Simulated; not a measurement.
In₄Sb₃N as one 8-atom ordering (Pmm2) on the zincblende lattice, relaxed with r2SCAN. It is orthorhombic, Pmm2 (No. 25); conventional cell a = 4.327 Å, b = 8.865 Å, c = 6.064 Å, 29.07 Å³ an atom. Around N lie 4 In at 2.19–2.38 Å; around In lie 2 N at 2.38 Å and 2 Sb at 2.84 Å; around Sb lie 4 In at 2.76–2.84 Å; around In lie 1 N at 2.19 Å and 3 Sb at 2.81–2.92 Å; around Sb lie 4 In at 2.80–2.92 Å; around In lie 4 Sb at 2.76–2.80 Å.

```yaml
crystal:
  lattice:
    - [4.32683, 0.00000, 0.00000]
    - [0.00000, 8.86461, 0.00000]
    - [0.00000, 0.00000, 6.06373]
  atoms:
    - { symbol: N, position: [0.00000, 0.00000, 0.00488] }
    - { symbol: In, position: [0.50000, 0.00000, 0.84022] }
    - { symbol: Sb, position: [0.50000, 0.77660, 0.50506] }
    - { symbol: In, position: [0.00000, 0.79770, 0.21210] }
    - { symbol: Sb, position: [0.00000, 0.50000, 0.00687] }
    - { symbol: In, position: [0.50000, 0.50000, 0.71370] }
    - { symbol: Sb, position: [0.50000, 0.22340, 0.50506] }
    - { symbol: In, position: [0.00000, 0.20230, 0.21210] }
```

The questions ask for values computed with an electronic-structure code on this geometry. (Calculated; non-magnetic; the phase may be known or hypothetical.)

Q: Is there a gap with PBE, and of what kind?

A: With PBE the bands overlap by 0.30 eV (counted from 1, band 51 peaks at S–Y (0.90 of the way from S) and band 52 bottoms out at U): no gap.

Q: Estimate the gap with PBE+SOC on 6×4×4.

A: PBE+SOC gives no gap: the lowest nominally empty band dips 0.23 eV below the top of the last filled one (its bottom at U, the top at S–Y (0.90 of the way from S)), so the cell is a metal or semimetal at this level.

Q: What does r2SCAN give for the gap (6×4×4 mesh)?

A: With r2SCAN the bands overlap by 0.20 eV (counted from 1, band 51 peaks at S–Y (0.90 of the way from S) and band 52 bottoms out at U): no gap.

Q: What do these levels agree on?

A: No level opens a gap, but no hybrid is among them, and semilocal functionals can close a real gap.

Only the levels marked +SOC include spin-orbit coupling.

Where an edge lies off the special points, it is a point of the mesh or the k point where a search put PBE's edge or least direct gap, reused for the other functionals, whose own edges may lie a little apart; PBE's own value is read along its path and can be a few hundredths of an eV high.

Time and hardware: 5 timed runs behind this (inputs of 8 atoms) took 32 s to 2.5 min of wall time each (median 1.9 min), on 4 threads of Intel Xeon Platinum 8259CL (Skylake/Cascade Lake). For example: r2SCAN single point, 32 s; PBE band structure, 33 s; PBE relaxation, 2 min; r2SCAN relaxation, 2.5 min. Launch command: `dft run input.yaml --threads 4 --pin off --max-ram 6451MiB --backend cpu --events-out ev --progress --plain --runs-dir out`. This isn't a like-for-like benchmark. The hosts were shared, and the program was a development build.
